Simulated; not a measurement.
Method: DFT PBE, scalar-relativistic, plane waves, PAW. Several structures of Nb3Si2O were relaxed, and the powder pattern of one of them was computed from 10° to 70° in 2θ (λ = 1.5406 Å; lines under 1 % are left out).

Cu Kα1 powder pattern (kinematic, no thermal factors).
| 2θ (°) | relative intensity |
| --- | --- |
| 19.44 | 13 |
| 21.41 | 5 |
| 29.07 | 24 |
| 30.97 | 24 |
| 35.22 | 84 |
| 37.96 | 100 |
| 39.47 | 28 |
| 43.61 | 36 |
| 44.37 | 50 |
| 48.16 | 2 |
| 49.77 | 2 |
| 51.00 | 4 |
| 54.44 | 9 |
| 58.98 | 13 |
| 60.27 | 15 |
| 60.87 | 2 |
| 61.65 | 1 |
| 63.49 | 22 |
| 63.96 | 32 |
| 64.55 | 6 |
| 65.30 | 17 |
| 68.85 | 2 |
| 69.30 | 3 |

Question: Which structure gives it?
A.

```
Nb Si O
1.0
     6.45169    0.00000    0.00000
     0.00000    6.45169    0.00000
     0.00000    0.00000    4.14750
Nb Si O
6 4 2
Direct
  0.50000 0.50000 0.00000
  0.81834 0.31834 0.50000
  0.00000 0.00000 0.00000
  0.18166 0.68166 0.50000
  0.31834 0.18166 0.50000
  0.68166 0.81834 0.50000
  0.12782 0.37218 0.00000
  0.87218 0.62782 0.00000
  0.37218 0.87218 0.00000
  0.62782 0.12782 0.00000
  0.50000 0.50000 0.50000
  0.00000 0.00000 0.50000
```

B.

```
Nb Si O
1.0
     3.01002    0.00000    0.00000
    -1.50501    2.60675    0.00000
     0.00000    0.00000   12.09611
Nb Si O
3 2 1
Direct
  0.00000 0.00000 0.50000
  0.00000 0.00000 0.15760
  0.00000 0.00000 0.84240
  0.33333 0.66667 0.33356
  0.33333 0.66667 0.66644
  0.00000 0.00000 0.00000
```

C.

```
Nb Si O
1.0
    11.99770    0.00000    0.00000
     0.00000    1.65673    2.38313
     0.00000   -1.65673    2.38313
Nb Si O
3 2 1
Direct
  0.00000 0.98554 0.98554
  0.34099 0.98726 0.98726
  0.65901 0.98726 0.98726
  0.16779 0.36127 0.36127
  0.83221 0.36127 0.36127
  0.50000 0.98987 0.98987
```

Answer: A. Its strongest line, at 2θ = 37.96°, has d = λ/(2 sin θ) = 2.369 Å and is the (2 1 1) reflection of the conventional P4/mbm cell with a = 6.452 Å, c = 4.148 Å. The others have their strongest lines at 41.2° (B); 40.1° (C).

The cells needn't be stable.
